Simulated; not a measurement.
Method: DFT PBE, scalar-relativistic, plane waves, PAW. All cells share a 420 eV cutoff and Γ-centred k meshes spaced about 0.3 Å⁻¹ or finer (0.25 for metals, 2π included). No spin polarisation.

Structures of B₅P, relaxed with PBE:

#1.

Space group C2/m (No. 12). a = 8.474 Å, b = 5.937 Å, c = 5.101 Å, α = 90.00°, β = 125.57°, γ = 90.00°
```csv
atom,site,symmetry,x,y,z
B,8j,1,0.0692,0.2491,0.9296
B,4i,m,0.5046,0.5000,0.6705
B,8j,1,0.3283,0.3308,0.6644
P,4i,m,0.7905,0.5000,0.1036
```

#2.

Space group P4mm (No. 99). a = 4.279 Å, b = 4.279 Å, c = 4.416 Å, α = 90.00°, β = 90.00°, γ = 90.00°
```json
{"atom": "B", "site": "1b", "symmetry": "4mm", "x": "0.5000", "y": "0.5000", "z": "0.2093"}
{"atom": "B", "site": "4f", "symmetry": ".m.", "x": "0.5000", "y": "0.1946", "z": "0.4550"}
{"atom": "P", "site": "1b", "symmetry": "4mm", "x": "0.5000", "y": "0.5000", "z": "0.7807"}
```

With PBE the energies per atom relative to #1 are: #2 −48 meV.

Problem. What do the differences become with r2SCAN (500 eV) at these PBE geometries?

Solution. The order stays #2 < #1.

```
cell  group  coarse PBE screen (meV/atom, to 10)  PBE, fine mesh (meV/atom)  r2SCAN at the PBE cell (meV/atom)  r2SCAN pressure (GPa)  gap PBE (eV)  gap r2SCAN (eV)
  #1   C2/m                                    0                          0                                  0                   -1.5          0.00             0.00
  #2   P4mm                                  -40                        -48                                -50                   -1.5          0.88             0.93
```

Energies count from #1, gaps are read on the mesh, and pressure is positive in compression.

Even the lowest cell shown lies +0.10 eV/atom against the elements' standard structures at this level. Kohn–Sham gaps at this level usually fall short of measured ones. With atoms moved at random, #2 came back. #1 had no clear such test and can be a saddle point.

Wall times, where recorded: r2SCAN single point (2 runs, 6 to 12 atoms), 21 to 95 s each on one thread; PBE cell relaxation (2 runs, 6 to 12 atoms), 38 s to 5.3 min each on one thread; PBE phonon run, 5.2 min on 3 threads. They ran on Intel Xeon at 2.5 GHz (Skylake/Cascade Lake). Launch command of the longest: `dft run input.yaml --threads 1 --pin off --max-ram 2560MiB --backend cpu --events-out ev --progress --plain --runs-dir out`. The times give a sense of scale, and aren't a controlled comparison. The hosts were shared, so the times are rough. The program was a development build.
